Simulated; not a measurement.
The elements of this relaxed trial crystal are hidden behind letters.

```
lattice vectors (Å)
   4.4935    0.0000    0.0000
   0.0000    4.4935    0.0000
   0.0000    0.0000    6.7866
fractional positions
X 0.0000 0.0000 0.0000
Z 0.5000 0.5000 0.5000
Q 0.5000 0.0000 0.7243
Q 0.0000 0.5000 0.2757
Q 0.5000 0.0000 0.2757
Q 0.0000 0.5000 0.7243
```

Theory: DFT PBE, scalar-relativistic, plane waves, PAW. Plane waves to 420 eV, an 8×8×6 mesh through Γ for the 6-atom cell and 0.10 eV Gaussian smearing; no spin polarisation.

| Property | Result |
| --- | --- |
| Space group | P4/mmm (No. 123) |
| Conventional cell | a = 4.494 Å, c = 6.787 Å |
| Volume per atom | 22.84 Å³ |
| Density | 2.84 g/cm³ |
| Energy over the elements | −0.90 eV/atom |
| Gap on the 8×8×6 mesh of the 6-atom cell | 0 eV (a metal) |

Energies are uncorrected and count from the elements' standard states at the same level.

Question: X is an s-block element of period 3, Z is a p-block element of period 4 and Q is a p-block element of period 3. Which elements are they?

Answer: X = Na, Z = Ga, Q = Cl, so the formula is NaGaCl4. Density times volume gives a mean mass of 2.84 × 22.84/1.6605 = 39.1 u per atom, and this set has 39.1 u. Among the elements that the hints allow, noble gases aside, only these give it. Na is surrounded by 8 Cl at 2.92 Å; around Ga lie 8 Cl at 2.71 Å; around Cl lie 2 Ga at 2.71 Å, 2 Na at 2.92 Å and 5 Cl at 3.04–3.18 Å.

The zero gap may come from the functional, which often closes small gaps. A structure relaxed within its symmetry needn't be a true minimum.

Wall-clock times with 6 atoms in the input, where recorded: PBE single point, 1.9 s; PBE cell relaxation, 36 s. They ran on one thread of AMD EPYC 9R45 (Zen 5). Launch command: `dft run input.yaml --threads 1 --pin off --max-ram 2048MiB --backend cpu --events-out ev --progress --plain --runs-dir out`. This isn't a like-for-like benchmark. The hosts were shared, and the program was a development build.
